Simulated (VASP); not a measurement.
# TiO₂: training a force field on the fly

TiO₂, molecule in box, 3 atoms in the cell. PBE, machine-learned force field trained on the fly; PAW potentials O, Ti (PBE set).

## Input

INCAR.step1:
```
PREC = Normal
ENCUT = 400
EDIFF = 1E-5
LREAL = F
ALGO = Fast
NELMIN = 4
NELM = 100
ISYM = 0
ISMEAR = 0
SIGMA = 0.05
LWAVE = F
LCHARG = F
IBRION = 0
ISIF = 2
TEBEG = 300
POTIM = 0.7
RANDOM_SEED = 364203 0 0
MDALGO = 1
ANDERSEN_PROB = 0.1
NSW = 160
ML_LMLFF = T
ML_MODE = train
ML_CTIFOR = 1E-6
ML_WTSIF = 1E-10
ML_NMDINT = 1
ML_ICRITERIA = 0
```

INCAR.step2:
```
PREC = Normal
ENCUT = 400
EDIFF = 1E-5
LREAL = F
ALGO = Fast
NELMIN = 4
NELM = 100
ISYM = 0
ISMEAR = 0
SIGMA = 0.05
LWAVE = F
LCHARG = F
IBRION = 0
ISIF = 2
TEBEG = 180
POTIM = 0.7
RANDOM_SEED = 404559 0 0
MDALGO = 3
LANGEVIN_GAMMA = 10 10
NSW = 2500
TEEND = 375
ML_LMLFF = T
ML_MODE = train
ML_CTIFOR = 0.02
ML_WTSIF = 1E-10
ML_NMDINT = 2
```

INCAR.step3:
```
PREC = Normal
ENCUT = 400
EDIFF = 1E-5
LREAL = F
ALGO = Fast
NELMIN = 4
NELM = 100
ISYM = 0
ISMEAR = 0
SIGMA = 0.05
LWAVE = F
LCHARG = F
ML_LMLFF = T
ML_MODE = refit
ML_WTSIF = 1E-10
```

INCAR.step4:
```
PREC = Normal
ENCUT = 400
ISYM = 0
ISMEAR = 0
SIGMA = 0.05
LWAVE = F
LCHARG = F
ML_LMLFF = T
ML_MODE = run
NWRITE = 2
IBRION = -1
NSW = 0
```

INCAR.step5:
```
PREC = Normal
ENCUT = 400
EDIFF = 1E-5
LREAL = F
ALGO = Fast
NELMIN = 4
NELM = 100
ISYM = 0
ISMEAR = 0
SIGMA = 0.05
LWAVE = F
LCHARG = F
```

INCAR.step6:
```
PREC = Normal
ENCUT = 400
ISYM = 0
ISMEAR = 0
SIGMA = 0.05
LWAVE = F
LCHARG = F
ML_LMLFF = T
ML_MODE = run
NWRITE = 0
IBRION = 2
NSW = 300
EDIFFG = -2E-4
ISIF = 2
```

INCAR.step9:
```
PREC = Normal
ENCUT = 400
ISYM = 0
ISMEAR = 0
SIGMA = 0.05
LWAVE = F
LCHARG = F
ML_LMLFF = T
ML_MODE = run
NWRITE = 0
IBRION = 5
NFREE = 2
POTIM = 0.01
NSW = 1
```

KPOINTS:
```
k-points
0
Gamma
  1 1 1
```

POSCAR.step1:
```
TiO2
1.0
    8.0000000000      0.0000000000      0.0000000000
    0.0000000000      7.5000000000      0.0000000000
    0.0000000000      0.0000000000      7.5000000000
O Ti
2 1
Direct
    0.6235687500      0.5947200000      0.5813866700
    0.3764312500      0.4126399900      0.4186133300
    0.5253187400      0.4052800000      0.5663200000
```

Commands (each step's output is kept before the next begins):
```
cat potpaw_PBE.64/O/POTCAR potpaw_PBE.64/Ti/POTCAR > POTCAR
cp INCAR.step1 INCAR
cp POSCAR.step1 POSCAR
mpirun -np 4 vasp_gam > vasp.out
cp ML_ABN ../ML_AB
cp CONTCAR POSCAR
cp ../ML_AB ML_AB
cp INCAR.step2 INCAR
mpirun -np 4 vasp_gam > vasp.out
cp ML_ABN ../ML_AB
cp CONTCAR POSCAR
cp ../ML_AB ML_AB
cp INCAR.step3 INCAR
mpirun -np 4 vasp_gam > vasp.out
cp ML_FFN ../ML_FF
cp ../ML_FF ML_FF
rm ML_AB
cp INCAR.step4 INCAR
mpirun -np 4 vasp_gam > vasp.out
cp INCAR.step5 INCAR
mpirun -np 4 vasp_gam > vasp.out
cp INCAR.step6 INCAR
mpirun -np 4 vasp_gam > vasp.out
cp CONTCAR ../POSCAR.min
cp CONTCAR POSCAR
cp INCAR.step5 INCAR
mpirun -np 4 vasp_gam > vasp.out
cp INCAR.step4 INCAR
mpirun -np 4 vasp_gam > vasp.out
cp INCAR.step9 INCAR
mpirun -np 4 vasp_gam > vasp.out
# HESSEMAT: energy, positions and Cartesian Hessian from this step
cp HESSEMAT ../HESSEMAT
```

## Result

- Force error of the fit (eV/Å): 0.007
- Energy error of the fit (eV/atom): 0.0001
- DFT steps: 170

The training runs are MD at 180 to 375 K, 1.9 ps in all.

Between the last frame of the training run and the structure relaxed on the force field, the force field gives 0.080 eV and DFT 0.057 eV.

ML_LOGFILE.step1:
```
# STATUS This line describes the overall status of each step.
# STATUS
# STATUS nstep ..... MD time step or input structure counter
# STATUS state ..... One-word description of step action
# STATUS             - "accurate"  (1) : Errors are low, force field is used
# STATUS             - "threshold" (2) : Errors exceeded threshold, structure is sampled from ab initio
# STATUS             - "learning"  (3) : Stored configurations are used for training force field
# STATUS             - "critical"  (4) : Errors are high, ab initio sampling and learning is enforced
# STATUS             - "predict"   (5) : Force field is used in prediction mode only, no error checking
# STATUS             - "predfast"  (6) : Prediction mode only, no error checking, no error estimates
# STATUS             - "interval"  (7) : Errors exceeded threshold, but too close to last sampling (ML_NMDINT)
# STATUS is ........ Integer representation of above one-word description (integer in parenthesis)
# STATUS doabin .... Perform ab initio calculation (T/F)
# STATUS iff ....... Force field available (T/F, False after startup hints to possible convergence problems)
[... 34 lines left out ...]
BEEF                  157   5.51328680E-06   1.06081773E-03   5.92857068E-04   1.00000000E-06   6.95721569E-02   3.82045053E-02
BEEF                  158   5.50525536E-06   1.06964258E-03   5.96003812E-04   1.00000000E-06   6.84869891E-02   3.74256605E-02
BEEF                  159   5.50003228E-06   1.08950583E-03   6.11336160E-04   1.00000000E-06   6.82683845E-02   3.75741022E-02
BEEF                  160   5.53911663E-06   1.10953044E-03   6.20746202E-04   1.00000000E-06   6.78610802E-02   3.70556913E-02
ERR                   157   5.62532401E-05   8.18579201E-03   3.01089550E+00
ERR                   158   5.60737757E-05   8.17295935E-03   3.00146515E+00
ERR                   159   5.57243202E-05   8.15568319E-03   3.01363881E+00
ERR                   160   5.52611024E-05   8.17164357E-03   2.99288199E+00
```

ML_LOGFILE.step2:
```
# STATUS This line describes the overall status of each step.
# STATUS
# STATUS nstep ..... MD time step or input structure counter
# STATUS state ..... One-word description of step action
# STATUS             - "accurate"  (1) : Errors are low, force field is used
# STATUS             - "threshold" (2) : Errors exceeded threshold, structure is sampled from ab initio
# STATUS             - "learning"  (3) : Stored configurations are used for training force field
# STATUS             - "critical"  (4) : Errors are high, ab initio sampling and learning is enforced
# STATUS             - "predict"   (5) : Force field is used in prediction mode only, no error checking
# STATUS             - "predfast"  (6) : Prediction mode only, no error checking, no error estimates
# STATUS             - "interval"  (7) : Errors exceeded threshold, but too close to last sampling (ML_NMDINT)
# STATUS is ........ Integer representation of above one-word description (integer in parenthesis)
# STATUS doabin .... Perform ab initio calculation (T/F)
# STATUS iff ....... Force field available (T/F, False after startup hints to possible convergence problems)
[... 32 lines left out ...]
SPRSC                2015       170       170 O         40        33 Ti        22        18
BEEF                 2497   5.36680813E-05   6.16122923E-03   3.38952928E-03   2.00000000E-02   1.57964197E-01   9.57155359E-02
BEEF                 2498   5.35555577E-05   6.12765509E-03   3.39339830E-03   2.00000000E-02   1.58446747E-01   9.59648849E-02
BEEF                 2499   5.34958504E-05   6.10547992E-03   3.40452541E-03   2.00000000E-02   1.58949124E-01   9.62350332E-02
BEEF                 2500   5.36290492E-05   6.10567354E-03   3.41998377E-03   2.00000000E-02   1.59258941E-01   9.64177064E-02
ERR                     0   5.51108526E-05   8.16385104E-03   2.98798675E+00
ERR                   482   6.77404688E-05   8.85057302E-03   2.37802289E+00
ERR                  2015   9.03794307E-05   1.15574686E-02   2.07354758E+00
```

ML_LOGFILE.step3:
```
# STATUS This line describes the overall status of each step.
# STATUS
# STATUS nstep ..... MD time step or input structure counter
# STATUS state ..... One-word description of step action
# STATUS             - "accurate"  (1) : Errors are low, force field is used
# STATUS             - "threshold" (2) : Errors exceeded threshold, structure is sampled from ab initio
# STATUS             - "learning"  (3) : Stored configurations are used for training force field
# STATUS             - "critical"  (4) : Errors are high, ab initio sampling and learning is enforced
# STATUS             - "predict"   (5) : Force field is used in prediction mode only, no error checking
# STATUS             - "predfast"  (6) : Prediction mode only, no error checking, no error estimates
# STATUS             - "interval"  (7) : Errors exceeded threshold, but too close to last sampling (ML_NMDINT)
# STATUS is ........ Integer representation of above one-word description (integer in parenthesis)
# STATUS doabin .... Perform ab initio calculation (T/F)
# STATUS iff ....... Force field available (T/F, False after startup hints to possible convergence problems)
[... 19 lines left out ...]
# BEEF bee_max_stress ... Bayesian error estimate of stresses (max) (kB)
# BEEF bee_ave_stress ... Bayesian error estimate of stresses (average) (kB)
# BEEF              nstep       bee_energy    bee_max_force    bee_ave_force        threshold   bee_max_stress   bee_ave_stress
# BEEF                  2                3                4                5                6                7                8
# SPRSC This line shows the results of sparsification regarding the number
# SPRSC of reference structures and local reference configurations.
# SPRSC
STATUS                  0  learning  3      T      F         0         0
STATUS                  1  accurate  1      F      T         1         1
SPRSC                   0       170       170 O         33        33 Ti        18        18
ERR                     0   5.87076209E-05   7.13424093E-03   2.43096215E+00
```

VASP 6.6.1 took 110 s on 4 cores (Intel Xeon Platinum 8488C (Sapphire Rapids)), a shared host.
